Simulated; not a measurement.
**AuCl (zincblende type): a single-point run**

Aim: a sound single-point run of AuCl (zincblende type). The structure is shown as the input types it.

Program: an electronic-structure code. Level of theory: DFT, PBEsol, PAW with the program's default frozen-core files, scalar-relativistic. These are calculated values, not measurements.

2 further runs of the same task are left out: 2 that didn't finish. Runs told in other sessions of the task aren't counted.

## (1) Starting point

Symmetry: F-43m, No. 216, cubic system. The conventional cell has a = 5.154 Å, b = 5.154 Å, c = 5.154 Å, α = 90.00°, β = 90.00°, γ = 90.00°. Around Au (site symmetry -43m) lie 4 Cl at 2.23 Å. Cl (site symmetry -43m) has 4 Au at 2.23 Å in its first shell of neighbours.

Structure file:

```
CELL_PARAMETERS angstrom
0.00000 2.57698 2.57698
2.57698 0.00000 2.57698
2.57698 2.57698 0.00000
ATOMIC_POSITIONS crystal
Au 0.00000 0.00000 0.00000
Cl 0.25000 0.25000 0.25000
```

## (2) The calculation

input.yaml reads:

```yaml
crystal:
  lattice:
    - [0.0, 2.5769797913, 2.5769797913]
    - [2.5769797913, 0.0, 2.5769797913]
    - [2.5769797913, 2.5769797913, 0.0]
  atoms:
    - { symbol: Au, position: [0.0, 0.0, 0.0] }
    - { symbol: Cl, position: [0.25, 0.25, 0.25] }
kpoints:
  mp_grid: { grid: [12, 12, 12] }
scf:
  occupations: { method: gaussian, width: 2.0 }
  max_iter: 100
hamiltonian:
  xc: pbesol
  pseudopotentials: { kind: paw }
output:
  forces: true
  stress: true
  eigenvalues: true
  populations: true
```

Started as:

```
$ dft run input.yaml --threads 1 --pin off --max-ram 2048MiB --backend cpu --events-out ev --progress --plain --runs-dir out
```

**Question.** How will this run end, and is anything wrong with its input?

The run converged and reported no error. It gives a pressure of 53 GPa, which is large; a structure far from rest gives such values too, whatever the setting.

The suspect setting: scf.occupations.method is gaussian; scf.occupations.width is 2.0. A smearing this wide moves electrons out of filled levels into empty ones.

The test: set scf.occupations.method to fermi_dirac and scf.occupations.width to 0.05.

Timing: of two timed runs behind this (inputs of 2 atoms), the shorter took 6.6 s of wall time and the longer 7 s, on one thread of Arm Neoverse V1. The hosts were shared with other jobs. The program was a development build.
